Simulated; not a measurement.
PbO2 as a 1T monolayer at its r2SCAN geometry, run at 4 levels of theory. These are computed values for a non-magnetic cell that may be hypothetical; none is a measurement.

The PBE+SOC input:
```yaml
crystal:
  lattice:
    - [3.369007222, 0.0, 0.0]
    - [-1.684503611, 2.9176458398, 0.0]
    - [0.0, 0.0, 28.7887581544]
  atoms:
    - { symbol: Pb, position: [0.0, 0.0, 0.3126220295] }
    - { symbol: O, position: [0.3333333333, 0.6666666667, 0.3487509888] }
    - { symbol: O, position: [0.6666666667, 0.3333333333, 0.2764930702] }
  periodic: [true, true, false]
kpoints:
  mp_grid: { grid: [12, 12, 1] }
  band_path:
    path:
      - [0.0, 0.0, 0.0]
      - [0.5, 0.0, 0.0]
      - [0.3333333333, 0.3333333333, 0.0]
      - [0.177083, 0.40625, 0.0]
    npoints: 1
hamiltonian:
  xc: pbe
scf:
  occupations: { method: fixed }
  n_extra_bands: 8
magnetization:
  noncollinear: true
  spin_orbit: true
output:
  forces: true
  stress: true
  eigenvalues: true
```

Main results, then, where recorded, the levels near the gap in eV from the Fermi energy (columns number the bands from 0), one row a point of the path (Γ, M, K, (0.177, 0.406, 0)):
```
Crystal: 3 atoms, lattice volume = 282.981 Å³
Symmetry: 12 space group operations + 12 with time reversal
Magnetic group: BNS 164.86 (UNI 1316)
```
```
Basis set: ecut = 420 eV, 5569 PW (Γ)
Bands: 34, of which v1, the nominal top of the filled ones, is band 26 counted from 1 (25 counted from 0)
k-points: 19 of 144
Free energy (F): -13076.875062 eV
Fermi energy:    -8.062854 eV
--- Forces (eV/Å), atoms counted from 1 ---
  atom   1  Pb      0.00000      0.00000      0.00000
  atom   2  O       0.00000      0.00000      0.43062
  atom   3  O       0.00000      0.00000    -0.43062
--- 2D stress c σ (N/m, compression-positive) ---
        2.695298       0.000000       0.000000
        0.000000       2.695298       0.000000
        0.000000       0.000000       0.000000
  P = ½ c Tr σ = 2.6953 N/m
```
```tsv
band_20	band_21	band_22	band_23	band_24	band_25	band_26	band_27	band_28	band_29	band_30	band_31
-0.624	-0.624	-0.358	-0.358	-0.245	-0.245	1.460	1.460	5.075	5.075	7.767	7.767
-1.152	-1.152	-0.126	-0.126	-0.022	-0.022	3.611	3.611	6.675	6.675	9.423	9.423
-2.286	-2.286	-0.098	-0.098	-0.074	-0.074	4.156	4.156	8.272	8.272	9.685	9.685
-1.634	-1.634	-0.208	-0.208	0.000	0.000	3.922	3.922	7.507	7.507	9.404	9.404
```

PBE+SOC gives an indirect gap of 1.46 eV, from M–K (0.50 of the way from M) to Γ; the least direct gap is 1.71 eV at Γ.

Q: In the first input these blocks are replaced (the band path and keys that only write files left aside):
```yaml
kpoints:
  mp_grid: { grid: [6, 6, 1] }
hamiltonian:
  xc: hse06
output:
  eigenvalues: true
```
What comes out?

A:
```
Basis set: ecut = 420 eV, 5569 PW (Γ)
Bands: 34, of which v1, the nominal top of the filled ones, is band 26 counted from 1 (25 counted from 0)
k-points: 7 of 36
Exchange kernel: α = 0.2500, screened, ω = 0.2079 Å⁻¹, Wigner–Seitz truncation, v(0) = 1045.5764 eV·Å³, q-mesh 6×6×1
hybrid outer 1: dexx = +1.741e-2 eV, tail = 4.67e-5 eV
hybrid outer 2: dexx = +2.890e-7 eV, tail = 1.52e-7 eV, Δε = 3.07e-3 eV
Free energy (F): -13051.672963 eV
Fermi energy:    -9.187147 eV
```
```tsv
band_20	band_21	band_22	band_23	band_24	band_25	band_26	band_27	band_28	band_29	band_30	band_31
-0.730	-0.730	-0.258	-0.258	-0.172	-0.172	2.532	2.532	6.530	6.530	9.007	9.007
-1.311	-1.311	-0.148	-0.148	0.000	0.000	5.108	5.108	8.276	8.276	11.273	11.273
-2.365	-2.365	-0.153	-0.153	-0.121	-0.121	5.753	5.753	10.123	10.123	11.487	11.487
-1.734	-1.734	-0.200	-0.200	-0.080	-0.080	5.475	5.475	9.210	9.210	11.242	11.242
```
HSE06+SOC gives an indirect gap of 2.53 eV, from M to Γ; the least direct gap is 2.70 eV at Γ.

Q: Another run on the same cell gave
```
Basis set: ecut = 420 eV, 5569 PW (Γ)
Bands: 17, of which v1, the nominal top of the filled ones, is band 13 counted from 1 (12 counted from 0)
k-points: 7 of 36
hybrid outer 1: dexx = +2.473e-2 eV, tail = 4.20e-5 eV
hybrid outer 2: dexx = +1.145e-6 eV, tail = 1.56e-8 eV, Δε = 4.01e-3 eV, ΔF = 1.29e-2 eV/Å
hybrid outer 3: dexx = +2.555e-10 eV, tail = 9.22e-10 eV, Δε = 2.34e-5 eV, ΔF = 2.01e-5 eV/Å
Free energy (F): -13038.330803 eV
Fermi energy:    -9.600653 eV
--- Forces (eV/Å), atoms counted from 1 ---
  atom   1  Pb      0.00000      0.00000      0.00000
  atom   2  O       0.00000      0.00000    -0.36969
  atom   3  O       0.00000      0.00000      0.36969
--- 2D stress c σ (N/m, compression-positive) ---
       -1.813420       0.000000       0.000000
        0.000000      -1.813420       0.000000
        0.000000       0.000000       0.000000
  P = ½ c Tr σ = -1.8134 N/m
```
```tsv
band_10	band_11	band_12	band_13	band_14	band_15
-0.720	-0.216	-0.216	3.236	7.553	9.582
-1.304	-0.139	0.000	5.864	9.287	12.133
-2.388	-0.132	-0.132	6.527	11.667	12.191
-1.735	-0.196	-0.076	6.242	10.311	12.096
```
Which level of theory and mesh gave it?

A: It is PBE0, judged by the exchange loop and the size of the gap (a near hybrid could fit too), on 6×6×1; the blocks that differ from the first input, but for the band path:
```yaml
kpoints:
  mp_grid: { grid: [6, 6, 1] }
hamiltonian:
  xc: pbe0
scf:
  occupations: { method: fixed }
  n_extra_bands: 4
```
(magnetization left out)
The PBE0 gap is indirect, 3.24 eV (M to Γ), below the direct gap of 3.45 eV at Γ. With the atoms held, the mean in-plane stress is -1.8 N/m (compression positive). The stress of a hybrid is loosely converged here.

r2SCAN0. Against the first input these blocks differ (the band path and keys that only write files left aside):
```yaml
kpoints:
  mp_grid: { grid: [6, 6, 1] }
hamiltonian:
  xc: r2scan0
scf:
  occupations: { method: fixed }
  n_extra_bands: 4
```
(magnetization left out)

```
Basis set: ecut = 500 eV, 7173 PW (Γ)
Bands: 17, of which v1, the nominal top of the filled ones, is band 13 counted from 1 (12 counted from 0)
k-points: 7 of 36
Exchange kernel: α = 0.2500, full range, Wigner–Seitz truncation, v(0) = 15864.8398 eV·Å³, q-mesh 6×6×1
hybrid outer 1: dexx = +1.487e-2 eV, tail = 2.28e-5 eV
hybrid outer 2: dexx = +6.387e-7 eV, tail = 5.21e-9 eV, Δε = 3.63e-3 eV, ΔF = 9.81e-3 eV/Å
Free energy (F): -13051.393517 eV
Fermi energy:    -9.872016 eV
--- Forces (eV/Å), atoms counted from 1 ---
  atom   1  Pb      0.00000      0.00000      0.00000
  atom   2  O       0.00000      0.00000    -0.63236
  atom   3  O       0.00000      0.00000      0.63236
--- 2D stress c σ (N/m, compression-positive) ---
       -3.451262       0.000000       0.000000
        0.000000      -3.451262       0.000000
        0.000000       0.000000       0.000000
  P = ½ c Tr σ = -3.4513 N/m
```
```tsv
band_10	band_11	band_12	band_13	band_14	band_15
-0.764	-0.220	-0.220	3.423	7.953	9.996
-1.342	-0.177	0.000	6.131	9.732	12.633
-2.404	-0.160	-0.160	6.813	12.157	12.715
-1.758	-0.213	-0.109	6.520	10.778	12.597
```

r2SCAN0 gives an indirect gap of 3.42 eV, from M to Γ; the least direct gap is 3.64 eV at Γ. With the atoms held, the mean in-plane stress is -3.5 N/m (compression positive). (The program warns that its thresholds are loose for a hybrid's stress.)

The hybrids run on coarser meshes, which limits their stresses and small splittings of levels.

Totals of different functionals, or with and without spin-orbit coupling, can't be compared.

Only the levels marked +SOC include spin-orbit coupling.

The meshes of the hybrids are coarse, so their gaps aren't converged to the digits shown.

For some runs the program warns that the potential is rough where the density is thin, which bears on empty states near the vacuum.

Run times: 7 timed runs behind this (inputs of 3 atoms) took 4.3 to 53 s of wall time each (median 19 s), on 2 threads of AMD EPYC 7R13 (Zen 3), plus one NVIDIA H100 GPU for 6 of the runs. For example: PBE band structure, 4.3 s on 2 threads; r2SCAN relaxation, 13 s on one NVIDIA H100 GPU, with 2 threads; PBE0 single point, 19 s on one NVIDIA H100 GPU, with 2 threads; PBE relaxation, 43 s on one NVIDIA H100 GPU, with 2 threads; r2SCAN0 single point, 53 s on one NVIDIA H100 GPU, with 2 threads. The times give a sense of scale, and aren't a controlled comparison. The hosts were shared, and the program was a development build.
